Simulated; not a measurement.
Polymorphs of Si2Sn3

These are results of an electronic-structure code, DFT PBE, scalar-relativistic, plane waves, PAW, not measurements. Settings: cutoff 420 eV, Γ-centred meshes spaced at most about 0.3 Å⁻¹, and about 0.25 Å⁻¹ or finer for metals (2π included), Gaussian smearing. No spin polarisation.

Formation energies are uncorrected and refer to the elements' standard structures at the same level. The references include grey tin.

All energies are static (0 K, no zero-point motion). Larger cells and other orderings weren't all tried, so the list isn't exhaustive. The k mesh leaves some 4 meV/atom of noise in the energy of each metallic cell.

Invented guesses were relaxed alike, and ends that match in structure were merged. ΔE counts from the first row. Coordination counts Si atoms around Sn (those within 1.25 times the shortest such distance or 1.15 times the sum of covalent radii, 1.27 where that leaves under three; a plus sign parts nearer from farther groups; the shortest distance is added where it exceeds 1.18 times the sum of covalent radii; a slash parts the counts of unlike sites). The ends were matched against large subsets of the Crystallography Open Database and the Materials Project, so a missing match doesn't prove that a structure is unreported.

| # | reached from | type and space group | atoms | Å³/atom | coordination | ΔE (meV/atom) | gap on mesh (eV) | in databases |
| --- | --- | --- | --- | --- | --- | --- | --- | --- |
| 1 | a cell proposed by chemical analogy | R-3m (No. 166) | 10 | 29.6 | Sn 3/3 from 4.5 Å/3 from 5.5 Å | 0 | 0.00 | no match |
| 2 | Si and Sn ordered on fcc sites | R-3m (No. 166) | 5 | 24.1 | Sn 3 from 3.0 Å/6+2 from 4.9 Å | 37 | 0.00 | no match |
| 3 | Si and Sn ordered on hcp sites | P-3m1 (No. 164) | 10 | 24.5 | Sn 1 from 4.8 Å/4 from 3.0 Å | 52 | 0.00 | no match |
| 4 | Si and Sn ordered on hcp sites | P6_3/mmc (No. 194) | 10 | 24.5 | Sn 2 from 4.8 Å/4 from 3.0 Å | 53 | 0.00 | no match |
| 5 | a cell proposed by chemical analogy | I4/mmm (No. 139) | 5 | 24.8 | Sn 1/10+8 from 5.6 Å | 93 | 0.00 | no match |
| 6 | a cell proposed by chemical analogy | tetradymite, R-3m (No. 166) | 5 | 24.3 | Sn 3/6 | 102 | 0.00 | no match |
| 7 | Si and Sn ordered on fcc sites, changed on relaxing | I4/mmm (No. 139) | 5 | 22.9 | Sn 5 from 3.0 Å/2+8 from 4.6 Å | 108 | 0.00 | no match |
| 8 | Si and Sn ordered on hcp sites | P-6m2 (No. 187) | 10 | 24.0 | Sn 2 from 4.4 Å/3/3+1 from 3.0 Å | 121 | 0.00 | no match |
| 9 | P2Rh3 type (P-4m2) | P-4m2 (No. 115) | 5 | 24.7 | Sn 4/5 | 153 | 0.00 | no match |
| 10 | a cell proposed by chemical analogy | La2O3 (A sesquioxide), P-3m1 (No. 164) | 5 | 24.8 | Sn 4/6 from 3.0 Å | 165 | 0.00 | no match |
| 11 | a cell proposed by chemical analogy | P4/mbm (No. 127) | 10 | 23.2 | Sn 4 from 3.1 Å/6 from 3.0 Å | 167 | 0.00 | no match |
| 12 | Si/Sn ordered on a cell of Si | P6/mmm (No. 191) | 5 | 23.8 | Sn 1/2+12 from 5.9 Å | 225 | 0.00 | no match |

The lowest: Space group R-3m (No. 166), trigonal, a = 4.364 Å, c = 53.861 Å. Around Si on its first site lie 1 Si at 2.37 Å and 3 Sn at 2.66 Å; Si on its second site is surrounded by 1 Si at 2.37 Å and 3 Si at 2.60 Å; around Sn on its first site lie 4 Sn at 2.78–2.84 Å; Sn on its second site is surrounded by 4 Sn at 2.78–2.87 Å; around Sn on its third site lie 3 Si at 2.66 Å and 1 Sn at 2.87 Å. Its energy over the elements is +0.16 eV/atom. It can't be a ground state, since the elements alone are lower. An observed structure of this formula, if there is one, may be missing.

```xyz
10
Lattice="2.1818 1.2596 17.9537 -2.1818 1.2596 17.9537 0.0000 -2.5193 17.9537" Properties=species:S:1:pos:R:3 pbc="T T T"
Si    0.0000    0.0000   42.2035
Si    0.0000    0.0000   44.5728
Si    0.0000    0.0000   11.6576
Si    0.0000    0.0000    9.2882
Sn    0.0000    0.0000    1.4192
Sn    0.0000    0.0000   52.4418
Sn    0.0000    0.0000   33.3182
Sn    0.0000    0.0000   30.4527
Sn    0.0000    0.0000   20.5428
Sn    0.0000    0.0000   23.4083
```

The second: Space group R-3m (No. 166), trigonal, a = 3.781 Å, c = 29.203 Å. Around Si lie 3 Si at 2.41 Å, 3 Sn at 2.95 Å and 3 Sn at 3.73 Å; Sn on a site of symmetry 3m is surrounded by 3 Si at 2.95 Å, 3 Sn at 3.22 Å, 3 Si at 3.73 Å and 6 Sn at 3.78 Å; Sn on a site of symmetry -3m has 6 Sn at 3.22 Å and 6 Sn at 3.78 Å. Counting Si atoms around Sn, the first has Sn 3/3 from 4.5 Å/3 from 5.5 Å and the second has Sn 3 from 3.0 Å/6+2 from 4.9 Å. Cells relaxed within their symmetry can be saddle points. Some candidate types were left out of the draw beforehand, so a known form may be missing.
